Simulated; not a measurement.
Molecular dynamics on a 1×1×1 supercell (4 atoms) of CSi (ordering on diamond), relaxed with r2SCAN. Forces come from PBEsol in a plane-wave code: Langevin thermostat and barostat (NPT), 1000 K, steps of 3 fs. Classical nuclei, no spin polarisation; a few dozen steps show the first response, not equilibrium. The structure comes from a prototype and may be hypothetical.

```yaml
crystal:
  lattice:
    - [1.2669330388, 0.731464131, 7.1782539203]
    - [-1.2669330388, 0.731464131, 7.1782539203]
    - [0.0, -1.4629282619, 7.1782539203]
  atoms:
    - { symbol: C, position: [0.1767202019, 0.1767202019, 0.1767202019] }
    - { symbol: Si, position: [0.7286037273, 0.7286037273, 0.7286037273] }
    - { symbol: C, position: [0.8232797981, 0.8232797981, 0.8232797981] }
    - { symbol: Si, position: [0.2713962727, 0.2713962727, 0.2713962727] }
kpoints:
  mp_grid: { grid: [6, 6, 6] }
hamiltonian:
  xc: pbesol
scf:
  occupations: { method: fermi_dirac, width: 0.086 }
md:
  ensemble: npt_langevin
  temperature: 1000
  timestep: 3.0
  n_steps: 30
  initial_velocities: maxwell_boltzmann
  seed: 6140
```

Run as `dft run input.yaml --threads 4 --pin off --max-ram 3686MiB --backend cpu --events-out ev --progress --plain --runs-dir out`. It took 37 s on 4 threads of Arm Neoverse V2, with other jobs on the host; peak host memory 0.42 GiB.

```
step  t (fs)  T (K)  free energy F from step 0 (meV/atom)  kinetic energy (meV/atom)  pressure (GPa)  volume (Å³/atom)  largest force (eV/Å)
   0       0    750                                   0.0                       96.9            0.83              9.98                  0.37
   1       3    743                                   3.6                       96.0            1.73              9.98                  0.82
   2       6    543                                  19.3                       70.1            2.54              9.97                  1.46
   3       9    520                                  34.0                       67.2            3.25              9.97                  1.72
   4      12    623                                  38.9                       80.5            3.43              9.96                  1.80
   5      15    725                                  33.4                       93.8            3.05              9.95                  1.67
   6      18    611                                  25.4                       79.0            2.22              9.94                  1.16
   7      21    917                                  24.2                      118.5            1.73              9.93                  1.01
   8      24    738                                  29.7                       95.3            0.24              9.93                  0.84
   9      27    599                                  41.6                       77.5           -1.02              9.94                  1.05
  10      30    698                                  60.3                       90.3           -1.70              9.95                  1.47
  11      33    559                                  78.3                       72.3           -2.50              9.96                  1.85
  12      36    480                                  83.3                       62.1           -2.82              9.97                  1.69
  13      39    784                                  79.1                      101.3           -1.75              9.97                  1.40
  14      42    721                                  78.5                       93.2           -0.43              9.97                  1.88
  15      45    893                                  73.2                      115.5            1.12              9.97                  1.66
  16      48    801                                  72.5                      103.5            2.13              9.98                  1.35
  17      51    693                                  87.3                       89.6            3.07              9.98                  2.31
  18      54    629                                  95.0                       81.3            3.47              9.98                  2.66
  19      57    782                                  86.2                      101.1            3.67              9.97                  2.11
  20      60    640                                  78.4                       82.8            3.49              9.96                  1.47
  21      63    734                                  77.3                       94.8            3.81              9.95                  1.85
  22      66    741                                  77.0                       95.8            3.86              9.94                  2.65
  23      69    753                                  60.6                       97.4            3.20              9.93                  1.70
  24      72    930                                  54.8                      120.3            3.16              9.91                  1.21
  25      75    809                                  64.2                      104.5            3.10              9.90                  2.07
  26      78    757                                  76.8                       97.9            3.02              9.90                  2.29
  27      81    649                                  93.7                       83.9            2.67              9.90                  2.51
  28      84    569                                 103.4                       73.6            2.61              9.90                  3.15
  29      87    672                                  90.0                       86.8            3.31              9.90                  2.94
  30      90    879                                  68.9                      113.6            4.51              9.91                  2.29
```

The temperature starts at 750 K, is lowest at step 12 (480 K, 36 fs) and ends at 879 K. The atoms start on their lattice sites with kinetic energy alone, so much of it first passes into potential energy. The first value is 3/4 of the setting, since velocities are drawn without the motion of the centre of mass and T is counted over all atoms.

Positions (Å) and forces (eV/Å) at step 30:
```
cell (Å): 1.264 0.730 7.162; -1.264 0.730 7.162; 0.000 -1.460 7.162
C    0.268  -0.132   3.801     0.687  -1.512  -1.575
Si   0.258  -0.188  15.620    -0.042   0.094  -0.077
C    0.276  -0.169  17.650    -0.250   0.867   0.480
Si   0.538  -0.472   5.707    -0.395   0.551   1.172
```
